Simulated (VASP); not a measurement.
# CuO: elastic constants with r2SCAN

Crystal: CuO.

```
Cu O
1.0
     2.55255    0.00000    0.00000
     0.00000    2.55255    0.00000
     0.00000    0.00000    2.55255
Cu O
1 1
Cartesian
  0.0000 0.0000 0.0000
  1.2763 1.2763 1.2763
```

Measurements of this composition are mostly on another form, of space group No. 15.

| Quantity | Value |
| --- | --- |
| Program | VASP 6.6.1 |
| Task | elastic constants |
| Functional | r2SCAN |
| Potentials or basis | VASP PAW PBE potentials, release 64 (Cu, O) |
| Cutoff | 600 eV |
| k mesh | 7 × 7 × 7 |
| Occupations | gaussian, width 0.05 eV |
| Spin | no spin polarisation |
| Ions in elastic constants | relaxed |
| Further INCAR settings | ALGO = Normal; EDIFF = 1e-08; IBRION = 6; POTIM = 0.015; NSW = 1; ISIF = 3 |

The relaxed volume is 8.77 Å³/atom and the relaxed cell is a = 2.599 Å, b = 2.599 Å, c = 2.599 Å, α = 90.00°, β = 90.00°, γ = 90.00°. The space group after relaxing (to 0.05 Å) is Pm-3m (No. 221). The elastic constants C11, C12, C44 are 445, 82, -52 GPa and the voigt bulk modulus is 203 GPa. The highest phonon frequency at Γ, LO-TO splitting left out is 178 cm⁻¹.

The path:
```csv
step,energy change (eV),largest force (eV/Å),pressure (GPa),volume (Å³)
1,0.0000,0.0000,12.24,16.63
2,-0.0188,0.0000,-6.71,18.21
3,-0.0331,0.0000,-0.03,17.55
```

Final structure:
```yaml
crystal:
  lattice:
    - [2.59866, 0.00000, 0.00000]
    - [0.00000, 2.59866, 0.00000]
    - [0.00000, 0.00000, 2.59866]
  atoms:
    - { symbol: Cu, position: [0.00000, 0.00000, 0.00000] }
    - { symbol: O, position: [0.50000, 0.50000, 0.50000] }
```

Phonon frequencies in cm⁻¹ (negative: imaginary):
```
              q point           frequencies
(0.000, 0.000, 0.000)  -5 -5 -5 178 178 178
```

Elastic tensor in Voigt notation (GPa, in the Cartesian axes of the cell as first typed):
```
445  82  82   0   0   0
 82 445  82   0   0   0
 82  82 445   0   0   0
  0   0   0 -52   0   0
  0   0   0   0 -52   0
  0   0   0   0   0 -52
```

Clamped-ion elastic tensor (GPa):
```
445  82  82   0   0   0
 82 445  82   0   0   0
 82  82 445   0   0   0
  0   0   0 -52   0   0
  0   0   0   0 -52   0
  0   0   0   0   0 -52
```

Wall time 12 min on 1 thread of Intel(R) Xeon(R) Platinum 8259CL CPU @ 2.50GHz (Skylake/Cascade Lake), with other jobs on the host, peak memory 0.19 GiB.

Caveat: the elastic tensor has a negative eigenvalue, so either the cell is unstable as it stands or the mesh is too thin; the PAW data sets were made with another functional, which shifts forces and pressure a little; the run has no spin polarisation.
